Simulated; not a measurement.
**Mo started on a Si site in chalcopyrite ZnSiP2, 64 atoms, charge 0**

All numbers come from an electronic-structure code (PAW, plane waves, no spin–orbit coupling) at the single k point (¼, ¼, ¼) without its symmetry partners. The atoms were relaxed with PBEsol in a fixed cell; other functionals are single points on those atoms unless said otherwise. The valence top and gap of the host come from the perfect supercell at Γ, which can miss a band edge that doesn't fold there, PBEsol gap 1.13 eV, HSE06 gap 1.97 eV.

Relaxed structure:

```xyz
64
Lattice="10.7046 -0.0001 0.0000 -0.0001 10.7046 0.0000 0.0000 0.0000 10.4452" Properties=species:S:1:pos:R:3 pbc="T T T"
Zn   10.6997    0.0085    0.0070
Zn   10.7008    5.3629   10.3812
Zn    5.3580   10.7014    0.0688
Zn    5.3454    5.3614    0.0053
Zn    0.0015    2.6673    2.6166
Zn    0.0050    8.0386    2.6074
Zn    5.3616    2.6913    2.6113
Zn    5.3615    8.0084    2.6222
Zn    2.6757    0.0089    7.8485
Zn    2.6749    5.3562    7.8583
Zn    8.0340   10.6956    7.8480
Zn    8.0216    5.3482    7.8442
Zn    2.6689    2.7084    5.2204
Zn    2.6747    8.0623    5.2439
Zn    8.0164    2.6611    5.2551
Zn    8.0469    8.0211    5.2165
Si    0.0037    0.0121    5.2237
Si    0.0077    5.3623    5.2097
Si    5.3558    0.0121    5.2278
Si    2.6900    0.0108    2.6217
Si    2.6136    5.3842    2.5559
Si    8.0255    0.0080    2.6222
Si    8.0937    5.3407    2.5575
Si    2.6861    2.6733    0.0226
Si    2.6762    8.0380   10.4338
Si    8.0491    2.6854   10.4351
Si    8.0325    8.0410    0.0039
Si    0.0037    2.6915    7.8235
Si    0.0118    8.0329    7.8241
Si    5.3423    2.6239    7.8949
Si    5.3677    8.0868    7.8642
Mo    5.3312    5.3345    5.1930
P     1.4146    1.3304    1.3164
P     1.3668    6.7063    1.2413
P     6.7856    1.3613    1.3138
P     6.7824    6.6826    1.3025
P     1.2670    1.3459    6.5282
P     1.2723    6.6836    6.5234
P     6.6085    1.3278    6.5459
P     6.5714    6.7007    6.5613
P     3.9259    4.0274    1.3122
P     3.9393    9.3464    1.3285
P     9.3513    4.0095    1.2545
P     9.2843    9.3762    1.3109
P     4.0204    1.2787    3.9222
P     3.9415    6.6011    3.8883
P     9.3584    1.2693    3.9258
P     9.3740    6.6179    3.9036
P     1.3294    4.0997    3.9006
P     1.3354    9.4523    3.9155
P     6.7601    4.1056    3.8838
P     6.6850    9.4407    3.9265
P     1.3483    3.9299    9.1376
P     1.3283    9.2983    9.1366
P     6.6799    3.9287    9.1502
P     6.6887    9.3247    9.1851
P     4.1164    3.9869    6.6117
P     4.0909    9.3880    6.5342
P     9.4435    4.0289    6.5221
P     9.4475    9.3656    6.5306
P     4.0123    1.3674    9.2037
P     4.0210    6.7859    9.1364
P     9.3759    1.4185    9.1279
P     9.3517    6.7895    9.1151
```

Chemical potentials μ are those of reference phases of the elements at zero temperature by the same functional (the usual solids, diamond for C, grey Sn, and the molecules H2, N2, O2, F2, Cl2, Br2 and S8).

| functional | E(defect) − E(host) − Σ nμ + q·E_VBM (eV) | monopole (eV) | alignment (eV) | formation energy at E_F = VBM (eV) | moment (μB) | wall time, shared host |
| --- | --- | --- | --- | --- | --- | --- |
| PBEsol | 2.21 | 0.00 | 0.00 | 2.21 | 0 (no spin) | 3.2 s on NVIDIA GB200 (relaxation) |
| HSE06 | 2.32 | 0.00 | 0.00 | 2.32 | 0 (no spin) | 21 s on NVIDIA GB200 |

HSE06 one-electron levels near the gap (the ten most localised at most), from the host's valence top:

| level (eV) | spin | filling | atoms sharing it | element of the atom with most weight |
| --- | --- | --- | --- | --- |
| 0.42 | both | 2.00 | 4.6 | Mo |
| 1.42 | both | 0.00 | 4.5 | Mo |

The runs had no spin polarisation though PBEsol leaves holes or close levels at the Fermi level; a state of higher spin may be lower.

All elements are taken at their own reference at once; growth conditions shift these energies, within the limits that competing phases set.

One k point and a cell of this size can leave errors of several tenths of an eV in such numbers.
